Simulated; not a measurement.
A set of 12 reactions (ligand exchange), with CCSD(T)/CBS values in kJ/mol:

```
                                                                reaction      ΔE
                               `[OH][SbH2]` + H₂Te → `[SbH2][TeH]` + H₂O   -92.8
               `C[S][Al]([NH2])[F]` + H₂S → `[NH2][Al]([F])[SH]` + CH₃SH    -7.8
                                   `N[SiH2]CF` + H–F → `N[SiH2]F` + `CF`  -173.2
`O[SiH](O)[Si](F)(F)F` + `C[SiH2]N` → `C[SiH2]N[SiH](O)O` + `F[SiH](F)F`  -114.5
        `CB[SiH2]O` + `[NH2][GeH2][OH]` → `O[SiH2][NH][GeH2][OH]` + `BC`  -113.8
     `C=CS[SiH2]N` + `N[Si](O)(Cl)Cl` → `N[SiH2]O[Si](N)(Cl)Cl` + `C=CS`   -63.1
         `CB[SiH2]O` + `N[Si](O)(Cl)Cl` → `O[SiH2]N[Si](O)(Cl)Cl` + `BC`  -103.9
           `F[SiH2][AlH2]` + `N=C(N)O` → `N/C(O)=[N]\[AlH2]` + `F[SiH3]`  -121.5
                            `FB(F)[SeH]` + `N=C=O` → `O=C=NB(F)F` + H₂Se   -40.9
                    `N=C=C[O][AlH2]` + `CCN` → `CC[NH][AlH2]` + `N=C=CO`    43.4
        `BN[SiH]1CN1` + `[SiH3]C[AsH2]` → `B[AsH]C[SiH3]` + `N[SiH]1CN1`   110.9
              `Cl[Si](Cl)(Cl)I` + `CC(C)N` → `CC(C)N[Si](Cl)(Cl)Cl` + HI    -0.7
```

Gas-phase electronic energies from the program, PBE0-D4/def2-TZVP geometries. CCSD(T)/CBS adds triple-zeta CCSD(T) − MP2 to the extrapolated MP2 energy (def2 sets, frozen cores). This one scheme is used for every species. Functionals use def2-TZVPP. B3LYP here is the variant with VWN-RPA as its local correlation; programs differ in this. Elements past krypton have def2 core potentials. For As, Ge, I, Sb, Se, Te outer-core shells are correlated without core-valence functions, which leaves a few kJ/mol of doubt a bond. Scalar relativity is left out up to krypton. One conformer a species, not always the lowest.

(1) Give the mean, mean absolute and largest difference (level minus CCSD(T)/CBS, kJ/mol) for: PBE-D4, r2SCAN-D4, B3LYP-D4, ωB97M-V, B2PLYP, r2SCAN, SCS-MP2/def2-TZVPP, CCSD/def2-TZVPP, HF/def2-QZVPP, MP2/def2-QZVPP, SCS-MP2/def2-QZVPP, HF/CBS(def2), MP2/CBS(def2), CCSD/CBS(def2). (Estimate.)

The largest T1 diagnostic in the set is 0.018, for `N=C=O` (customary mark 0.02).

CCSD(T)/CBS is a level of theory with its own doubt, and the functionals carry their triple-zeta basis error, so these figures describe this set and don't rank the functionals.

Answers

(1) The calculation gave: 
| level | mean | mean absolute | largest |
| --- | --- | --- | --- |
| PBE-D4 | 9.5 | 10.4 | 27.1 |
| r2SCAN-D4 | 1.6 | 3.3 | 7.6 |
| B3LYP-D4 | 0.4 | 4.6 | 11.4 |
| ωB97M-V | -0.6 | 3.6 | 9.0 |
| B2PLYP | -0.3 | 4.4 | 9.8 |
| r2SCAN | 2.2 | 3.7 | 8.3 |
| SCS-MP2/def2-TZVPP | -3.4 | 6.1 | -12.6 |
| CCSD/def2-TZVPP | -1.5 | 4.2 | -12.3 |
| HF/def2-QZVPP | -7.2 | 12.7 | -28.3 |
| MP2/def2-QZVPP | -3.6 | 4.9 | -14.7 |
| SCS-MP2/def2-QZVPP | -3.1 | 4.9 | -12.1 |
| HF/CBS(def2) | -7.3 | 12.8 | -28.6 |
| MP2/CBS(def2) | -3.1 | 5.7 | -14.2 |
| CCSD/CBS(def2) | -0.8 | 1.4 | -3.6 |

Wall-clock times of runs on species here (2 to 16 atoms): PBE0-D4/def2-TZVPP single point (45 runs), 0.15 to 13 s each on 2 to 4 threads, plus one NVIDIA H100 GPU for 6 of the runs; r2SCAN-D4/def2-TZVPP single point (45 runs), 0.45 to 9 s each on 2 to 4 threads, plus one NVIDIA H100 GPU for 6 of the runs; MP2/def2-QZVPP single point (32 runs), 4.1 to 47 s each on 2 to 4 threads, plus one NVIDIA H100 GPU for 6 of the runs; PBE0-D4/def2-TZVP vibrational analysis (34 runs), 0.8 s to 3.7 min each on 2 to 4 threads, plus one NVIDIA H100 GPU for one of the runs. They ran on various AMD EPYC, Arm Neoverse and Intel Xeon processors (where recorded). Some hosts and some GPUs were shared, so the times are rough. The program was a development build.
